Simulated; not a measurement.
Level of theory: DFT PBE, scalar-relativistic, plane waves, PAW. Settings: cutoff 420 eV, Γ-centred meshes spaced at most about 0.3 Å⁻¹, and about 0.25 Å⁻¹ or finer for metals (2π included), Gaussian smearing. No spin polarisation.

All energies are static (0 K, no zero-point motion).

Compare these two cells of HfO3, each relaxed at this level.

A.

```
Hf O
1.0
     4.14066    0.00000    0.00000
     0.00000    4.14066    0.00000
     0.00000    0.00000    4.14066
Hf O
2 6
Direct
  0.00000 0.00000 0.00000
  0.50000 0.50000 0.50000
  0.25000 0.00000 0.50000
  0.75000 0.00000 0.50000
  0.50000 0.25000 0.00000
  0.50000 0.75000 0.00000
  0.00000 0.50000 0.25000
  0.00000 0.50000 0.75000
```

B.

```
Hf O
1.0
     4.08510    0.00000    0.00000
     0.00000    3.23879    0.00000
    -0.83280    0.00000    7.80618
Hf O
2 6
Direct
  0.28025 0.75000 0.64884
  0.71975 0.25000 0.35116
  0.87285 0.75000 0.19913
  0.12715 0.25000 0.80087
  0.24147 0.25000 0.45767
  0.75853 0.75000 0.54233
  0.49484 0.25000 0.80144
  0.50516 0.75000 0.19856
```

Task: Which is lower in energy, and by how much?

Result: B is lower, by 0.37 eV/atom. A has space group Pm-3n (No. 223), 8.9 Å³/atom and no gap on its mesh; B has space group P2_1/m (No. 11), 12.9 Å³/atom and a gap of 3.40 eV. Counting O atoms around Hf (those within 1.25 times the shortest such distance or 1.15 times the sum of covalent radii, 1.27 where that leaves under three), A has Hf 12 and B has Hf 8. B holds O–O pairs (shortest 1.50 Å, as in peroxide); in A the shortest O–O distance is 2.07 Å. Both come from invented guesses.

No dispersion correction is applied, so the spacing and binding between layers, chains or molecules are poorly described (P2_1/m), and this can change margins and order among such cells. Spin–orbit coupling, which can matter for Hf, is left out. Kohn–Sham gaps at this level usually fall short of measured ones. Cells relaxed within their symmetry can be saddle points.
